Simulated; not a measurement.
# ZrAs (antiNiAs): a single-point run

Wanted: a converged single-point run for ZrAs (antiNiAs), and a check of what comes out. The structure is shown as the input types it.

Method: DFT PBE, scalar-relativistic, plane waves, PAW.

1 further run of the same task is left out (it didn't finish). Runs told in other sessions of the task aren't counted.

## (1) The starting structure

Symmetry: P6_3/mmc, No. 194, hexagonal system. The conventional cell has a = 3.765 Å, b = 3.765 Å, c = 6.696 Å, α = 90.00°, β = 90.00°, γ = 120.00°. Zr (site symmetry -6m2) is surrounded by 6 As at 2.74 Å. As (site symmetry -3m) has 6 Zr at 2.74 Å in its first shell of neighbours.

Coordinates:

```xyz
4
Lattice="3.7646 0.0000 0.0000 -1.8823 3.2603 0.0000 0.0000 0.0000 6.6959" Properties=species:S:1:pos:R:3 pbc="T T T"
Zr    0.0000    2.1735    1.6740
Zr    1.8823    1.0868    5.0219
As    0.0000    0.0000    0.0000
As    0.0000    0.0000    3.3479
```

## (2) Running it

input.yaml reads:

```yaml
crystal:
  lattice:
    - [3.764619984193, 0.0, 0.0]
    - [-1.882309992097, 3.260256541906, 0.0]
    - [0.0, 0.0, 6.6958771219]
  atoms:
    - { symbol: Zr, position: [0.3333333333333, 0.6666666666667, 0.25] }
    - { symbol: Zr, position: [0.6666666666667, 0.3333333333333, 0.75] }
    - { symbol: As, position: [0.0, 0.0, 0.0] }
    - { symbol: As, position: [0.0, 0.0, 0.5] }
basis:
  ecutwfc: 420
  ecutrho_ratio: 4
kpoints:
  mp_grid: { grid: [10, 10, 6] }
hamiltonian:
  xc: pbe
scf:
  occupations: { method: gaussian, width: 0.05 }
  max_iter: 80
output:
  forces: true
  stress: true
magnetization:
  spin_polarized: true
  initial_magnetization: 15
```

The run is started by

```bash
> dft run input.yaml --threads 2 --pin off --max-ram 2662MiB --backend cpu --events-out ev --progress --plain --runs-dir out
```

What happens when this is run?

This run ends as converged, with warnings (given moment on shells, seeded moment not kept). Its log warns: «where an SCF of this run starts from atoms to list the orders of its open shells, Zr (sites 0, 1, from 0) starts with 2.00 μB on its 4d shell ...»

In the input, magnetization.spin_polarized is true; magnetization.initial_magnetization is 15. A typed moment is only a start; here the run ends at the energy of the run without it (within 1 meV an atom), so the result stands.

No remedy is needed.

Timing: of two timed runs behind this (inputs of 4 atoms), the shorter took 15 s of wall time and the longer 32 s, on 2 threads of Arm Neoverse V2. Of these: PBE single point, 32 s. The hosts were shared with other jobs. The program was a development build.
